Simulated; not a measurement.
# HfMg₂O₄: a bulk modulus from differences

The structure comes from a proposed guess, relaxed at this level; another structure or a mixture of phases may lie lower.

Theory: DFT PBE, scalar-relativistic, plane waves, PAW. Plane waves to 420 eV, a 6×6×6 mesh through Γ for the 14-atom cell and 0.02 eV Gaussian smearing; no spin polarisation.

Space group Imma (No. 74). a = 6.102 Å, b = 6.314 Å, c = 8.750 Å, α = 90.00°, β = 90.00°, γ = 90.00°
| atom | site | symmetry | x | y | z |
| --- | --- | --- | --- | --- | --- |
| Mg | 4e | mm2 | 0.5000 | 0.2500 | 0.3645 |
| Mg | 4d | .2/m. | 0.2500 | 0.7500 | 0.2500 |
| Hf | 4b | 2/m.. | 0.0000 | 0.0000 | 0.5000 |
| O | 8i | .m. | 0.2310 | 0.2500 | 0.5030 |
| O | 8h | m.. | 0.5000 | 0.9827 | 0.2367 |

The cell was set to several volumes, with shape and atoms relaxed at each where symmetry leaves them free. Pressure is positive in compression, and energies count from the lowest row.

```tsv
row	V (Å³/atom)	P (GPa)	ΔE (meV/atom)	gap on mesh (eV)
1	10.595	22.33	90.2	4.27
2	10.956	?	?	?
3	11.317	9.42	20.1	4.26
4	11.679	4.34	4.8	4.26
5	12.040	0.00	0.0	4.27
6	12.401	-3.70	4.3	4.24
7	12.762	-6.84	16.2	4.06
8	13.244	-10.32	42.2	3.83
```

**Question.** Find B = −V·ΔP/ΔV from rows 4 and 6 and from rows 1 and 3, and from the two its slope B′ and its value B0 at zero pressure.

**Answer.** Rows 4 and 6 give −(11.679 + 12.401)/2 × (-3.70 − (4.34))/(12.401 − 11.679) = 134.1 GPa at a mean pressure of 0.32 GPa. Rows 1 and 3 give −(10.595 + 11.317)/2 × (9.42 − (22.33))/(11.317 − 10.595) = 195.9 GPa at a mean pressure of 15.88 GPa. So B′ = (195.9 − 134.1)/(15.88 − (0.32)) = 3.97 and B0 = 134.1 − 3.97 × (0.32) = 132.8 GPa. A third-order Birch–Murnaghan fit to all the energies gives B0 = 133.0 GPa and B′ = 4.3.

**Question.** Estimate the pressure and energy of row 2.

**Answer.** From row 5, V0 = 12.040 × (1 + (0.00)/132.8) = 12.040 Å³/atom. Murnaghan's form P = (B0/B′)·[(V0/V)^B′ − 1] gives (132.8/3.97) × [(12.040/10.956)^3.97 − 1] = 15.20 GPa; the computed pressure is 15.36 GPa, so the estimate is off by -0.16 GPa. The work of compression from row 3, with the mean of the two pressures, gives ΔE = 20.1 + (15.20 + 9.42)/2 × (11.317 − 10.956)/160.2 × 1000 = 47.8 meV/atom (1 eV/Å³ = 160.2 GPa); the computed value is 47.9 meV/atom.

**Question.** Fit the gap against pressure through the other rows and estimate it at the computed pressure of row 2.

**Answer.** Over the 7 rows the mean pressure is 2.1757 GPa and the mean gap is 4.170 eV. The sums of products of deviations are S_xx = 740 and S_xy = 7.474, so the slope is 7.474/740 = 0.0101 (r = 0.67, rms misfit 0.12 eV). At 15.36 GPa the line gives 4.170 + (0.0101) × (15.36 − 2.1757) = 4.30 eV. The computed value is 4.26 eV, so the line is off by +0.04 eV, no more than the largest miss among the fitted rows (0.21 eV). The rows follow a line poorly: the gap bends, or the lowest transition changes along the series.

These runs have no spin–orbit coupling, which can matter for Hf. Kohn–Sham gaps at this level usually fall short of measured ones. All volumes keep the k mesh of the relaxed cell. A later test with randomly moved atoms came back to the same energy, though modes that don't fit the test's cell weren't probed.

Wall time of the runs with 14 atoms in the input, where recorded: PBE cell relaxation (2 runs), 40 s to 5.2 min each; PBE fixed-volume relaxation (7 runs), 2.7 to 4.2 min each. They ran on one thread of Intel Xeon at 2.7 GHz. Launch command: `dft run input.yaml --threads 1 --pin off --max-ram 2560MiB --backend cpu --events-out ev --progress --plain --runs-dir out`. Each time covers all that its run computed. The hosts were shared, and the program was a development build.
